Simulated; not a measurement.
Phonon spectrum of ScH3

Computed with DFT PBE, scalar-relativistic, plane waves, PAW. Plane waves to 420 eV; Γ-centred k mesh 6×6×8; fixed occupations. No spin polarisation. Phonons by linear response, acoustic sum rule imposed.

The cell, relaxed at this level:
```yaml
crystal:
  lattice:
    - [5.14070, 0.00000, 0.00000]
    - [-2.57035, 4.45198, 0.00000]
    - [0.00000, 0.00000, 3.19204]
  atoms:
    - { symbol: Sc, position: [0.33333, 0.66667, 0.75000] }
    - { symbol: Sc, position: [0.66667, 0.33333, 0.25000] }
    - { symbol: H, position: [0.68248, 0.09199, 0.75000] }
    - { symbol: H, position: [0.40951, 0.31752, 0.75000] }
    - { symbol: H, position: [0.31752, 0.90801, 0.25000] }
    - { symbol: H, position: [0.59049, 0.68248, 0.25000] }
    - { symbol: H, position: [0.90801, 0.59049, 0.75000] }
    - { symbol: H, position: [0.09199, 0.40951, 0.25000] }
```

It was reached by relaxing an invented guess, and it needn't be the stable form of this composition. The q mesh is coarse, so values between its points are rough.

Force constants from linear response on a 2×2×2 q mesh.

Question: Is the structure dynamically stable on the q mesh?

Answer: Yes, on this mesh: no mode is imaginary.

Question: Give the frequencies (cm⁻¹) at the zone-boundary points of high symmetry (interpolated where a point lies off the q mesh).

Answer:
```csv
point,q,frequencies
M,0.500 0.000 0.000,67 149 179 207 213 268 662 727 785 830 876 923 997 1002 1014 1111 1129 1135 1144 1200 1226 1248 1342 1351
K,0.333 0.333 0.000,115 181 181 184 184 269 699 699 768 854 854 932 999 999 1013 1119 1119 1145 1150 1219 1228 1228 1340 1340
A,0.000 0.000 0.500,228 228 228 228 336 336 753 753 776 776 776 776 1096 1096 1096 1096 1146 1146 1189 1189 1189 1189 1292 1292
L,0.500 0.000 0.500,199 199 228 228 348 348 750 750 776 776 777 777 1093 1093 1099 1099 1125 1125 1185 1185 1197 1197 1306 1306
H,0.333 0.333 0.500,202 202 222 222 349 349 752 752 772 772 779 779 1095 1095 1102 1102 1116 1116 1186 1186 1199 1199 1308 1308
```

The PBE phonon run behind this took 8.2 min of wall time on one thread of Arm Neoverse V2, with a peak memory of 1.1 GiB. Command: `dft run input.yaml --threads 1 --pin off --max-ram 2048MiB --backend cpu --events-out ev --progress --plain --runs-dir out`. The host was shared, so the time is rough. The program was a development build.
